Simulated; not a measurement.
# 7 guesses for Sc2BP3 and where they end

All numbers below come from DFT PBE, scalar-relativistic, plane waves, PAW. All cells share a 420 eV cutoff and Γ-centred k meshes spaced at most about 0.3 Å⁻¹ (about 0.25 or finer for metals, 2π included). No spin polarisation in the final relaxations.

Each guess was relaxed in cell and atoms at zero pressure, within the symmetry of its start. Temperature and zero-point effects are left out. Coordination counts B or P atoms around Sc (for each partner element, those within 1.25 times its shortest distance or 1.15 times the sum of covalent radii, where it is the nearest in units of that sum or under 1.3; a plus sign parts groups by distance over the sum of covalent radii; a slash parts the counts of unlike sites).

```
guess      made from  start group  V start (Å³/atom)  end group  V end (Å³/atom)  coordination at the end  gap on mesh (eV)  E over the lowest end (meV/atom)
    1  LaMn2Ni3 type       P6/mmm               18.7     P6/mmm             16.3                   Sc 6+3                 0                               399
    2  Zr2Sb3Pd type        P-4m2               17.2      P-4m2             14.6                     Sc 9                 0                                 0
    3  Li3Tl2Cd type       P4/mmm               16.7     P4/mmm             15.2                     Sc 9                 0                               177
    4  Sm2Fe3Ru type         R-3m               17.8       R-3m             14.6                 Sc 3+9+1                 0                               395
    5   CsLi2I3 type        P-4m2               18.9      P-4m2             21.5                   Sc 4+2                 0                               609
    6    random cell     P4_2/mnm               17.9   P4_2/mnm             18.0                   Sc 6+2                 0                               283
    7    random cell        P-6m2               19.4          ?                ?                        ?                 ?                                 ?
```

Guess 7 as it starts:

```xyz
6
Lattice="4.1849 0.0000 0.0000 -2.0924 3.6242 0.0000 0.0000 0.0000 7.6622" Properties=species:S:1:pos:R:3 pbc="T T T"
Sc    2.0924    1.2081    3.8311
Sc    0.0000    2.4161    0.0000
B     0.0000    2.4161    3.8311
P     0.0000    2.4161    2.2302
P     0.0000    2.4161    5.4320
P     2.0924    1.2081    0.0000
```

Question: Fill in the missing row: what does this guess relax into, and where does it rank?

Answer: It ends in space group P-6m2 (No. 187), with a = 4.264 Å, c = 8.872 Å, 23.3 Å³/atom and no gap. It lies 143 meV/atom over the lowest end, above guess 2 and below guess 3. Counting B or P atoms around Sc, this end has Sc 5/9 and the lowest (guess 2) has Sc 9.

```yaml
crystal:
  lattice:
    - [4.26389, 0.00000, 0.00000]
    - [-2.13195, 3.69264, 0.00000]
    - [0.00000, 0.00000, 8.87174]
  atoms:
    - { symbol: Sc, position: [0.66667, 0.33333, 0.50000] }
    - { symbol: Sc, position: [0.33333, 0.66667, 0.00000] }
    - { symbol: B, position: [0.33333, 0.66667, 0.50000] }
    - { symbol: P, position: [0.33333, 0.66667, 0.30306] }
    - { symbol: P, position: [0.33333, 0.66667, 0.69694] }
    - { symbol: P, position: [0.66667, 0.33333, 0.00000] }
```

Energies over the elements count from the elements' standard structures at the same level, with no fitted energy shifts. The references include black phosphorus.

Question: Is the lowest end bound against the elements?

Answer: Yes: its formation energy is −0.47 eV/atom. A negative formation energy is needed for stability but isn't enough: competing phases decide.

The k mesh leaves some 4 meV/atom of noise in the energy of each metallic cell. The reference form of P is held partly by dispersion forces, which this level lacks. Cells relaxed within their symmetry can be saddle points. A lower structure may well exist outside this small set. Some candidate types were left out of the draw beforehand, so a known form may be missing.

Run times: 7 of the runs behind this (PBE cell relaxation; inputs of 6 to 12 atoms) took 41 s to 1.9 min of wall time each (median 49 s), on one thread of Intel Xeon 6975P-C (Granite Rapids). Launch command: `dft run input.yaml --threads 1 --pin off --max-ram 2560MiB --backend cpu --events-out ev --progress --plain --runs-dir out`. The hosts were shared with other jobs. The program was a development build.
